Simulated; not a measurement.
## Which arrangement of a defect in chalcopyrite ZnSiP2 is lowest?

Calculated with an electronic-structure code (density functional theory, PAW, plane waves); no spin–orbit coupling unless a column names it. Supercell Zn15GaSi16P31, charge 0, a = 10.705 Å, b = 10.705 Å, c = 10.445 Å, α = 90.00°, β = 90.00°, γ = 90.00°, the single k point (¼, ¼, ¼) without its symmetry partners. All starts hold the same atoms, so total energies compare directly. Each was relaxed with PBEsol in a fixed cell; other functionals are single points on PBEsol atoms.

Starts (places in fractions of the cell):
- start 1: Ga started on a Zn site and a P vacancy, 4.36 Å apart on the ideal sites at (0.500, 0.250, 0.250; 0.132, 0.125, 0.125)
- start 2: Ga started on a Zn site and a P vacancy, 6.94 Å apart on the ideal sites at (0.500, 0.250, 0.250; 0.118, 0.625, 0.625)

Q: Which start is likely to end lowest, and by about how much?

A: PBEsol: start 2, by 0.28 eV over the next; r²SCAN: start 2, by 0.21 eV over the next.

```csv
start,PBEsol energy above the lowest (eV),r²SCAN energy above the lowest (eV),"moment (μB; PBEsol, r²SCAN)",nearest atoms at the end (Å)
start 1,0.28,0.21,0 (no spin),"P 2.36, P 2.38, P 2.38, P 2.40"
start 2,0.00,0.00,0 (no spin),"P 2.37, P 2.37, P 2.37, P 2.37"
```

The functionals agree on the lowest. By r²SCAN the Boltzmann weight of the second against the lowest is about 0.09 at 1000 K, before site counts and vibrations. Two or more spare electrons ran without spin, so states with unpaired spins weren't tried; where they sit decides much of these differences.

Nearest atoms count from the first placed atom, else from the first vacant site. Each end is a point of small forces, not tested as a minimum, and a lower structure may exist that no start reached.

Timing: 4 timed runs behind this (inputs of 63 atoms) took 5.6 to 24 s of wall time each, on one NVIDIA GB300 GPU, with 8 threads of Arm Neoverse V2. Launch command: `dft run in.yaml --threads 8 --pin off --max-ram 118750MiB --runs-dir r --events-out ev --progress --plain --backend cuda --devices 0,`. The hosts were shared, so the times are rough. The program was a development build.
